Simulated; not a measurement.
Steps from a short run of molecular dynamics on a 2×2×2 supercell (24 atoms) of PtS2 (fluorite), relaxed with r2SCAN; forces from PBEsol, 2×2×2 mesh, Fermi-Dirac smearing of 0.026 eV, a Langevin thermostat at fixed volume, set at 300 K. Spin polarisation is off, nuclei are classical, and the run is far too short for thermal averages. The structure comes from a prototype and may be hypothetical.

Cell vectors in Å:
```
0.0000 5.9516 5.9516
5.9516 0.0000 5.9516
5.9516 5.9516 0.0000
```

**Question.** At 24 fs the positions in Å are
```
Pt   0.014   0.029  -0.009
S    1.513   1.572   1.405
S    4.547   4.564   4.508
Pt   2.970   2.919   0.006
S    4.276   4.515   1.551
S    7.558   7.403   4.401
Pt   2.958   0.030   3.012
S    4.559   1.409   4.391
S    7.402   4.381   7.589
Pt   5.966   2.957   2.940
S    7.364   4.562   4.468
S   10.340   7.468   7.400
Pt  -0.029   2.988   3.009
S    1.470   4.413   4.485
S    4.552   7.459   7.416
Pt   2.993   5.944   2.959
S    4.532   7.453   4.452
S    7.402  10.421   7.426
Pt   2.946   2.954   5.906
S    4.466   4.583   7.416
S    7.432   7.400  10.385
Pt   5.994   5.954   5.965
S    7.373   7.394   7.513
S   10.413  10.427  10.390
```
What are the forces, and how far does the free energy (smearing included) lie above that of step 0, with the atoms on their sites?

**Answer.** 14.4 meV an atom; forces in eV/Å:
```
Pt  -0.025  -0.069  -0.109
S   -0.149  -0.477   0.044
S   -0.438  -0.531  -0.132
Pt   0.155   0.246   0.041
S    0.553  -0.377  -0.436
S    0.027   0.379   0.406
Pt   0.357  -0.245  -0.180
S   -0.096   0.417   0.236
S   -0.071   0.124  -0.392
Pt  -0.008   0.109   0.045
S    0.377  -0.598   0.128
S    0.174   0.258  -0.162
Pt  -0.010   0.255  -0.055
S    0.203  -0.254   0.406
S   -0.342   0.480  -0.240
Pt  -0.308   0.106   0.081
S   -0.011   0.275  -0.188
S   -0.291  -0.016   0.116
Pt   0.118   0.311   0.051
S   -0.426  -0.392   0.101
S    0.498   0.286   0.236
Pt  -0.379  -0.054   0.150
S    0.284   0.035  -0.480
S   -0.194  -0.266   0.334
```

The PBEsol dynamics run behind this (24 atoms in its input) took 2.1 min of wall time on 4 threads of Arm Neoverse V2, with a peak memory of 1.9 GiB. The command was `dft run input.yaml --threads 4 --pin off --max-ram 3686MiB --backend cpu --events-out ev --progress --plain --runs-dir out`. The host was shared, so the time is rough. The program was a development build.
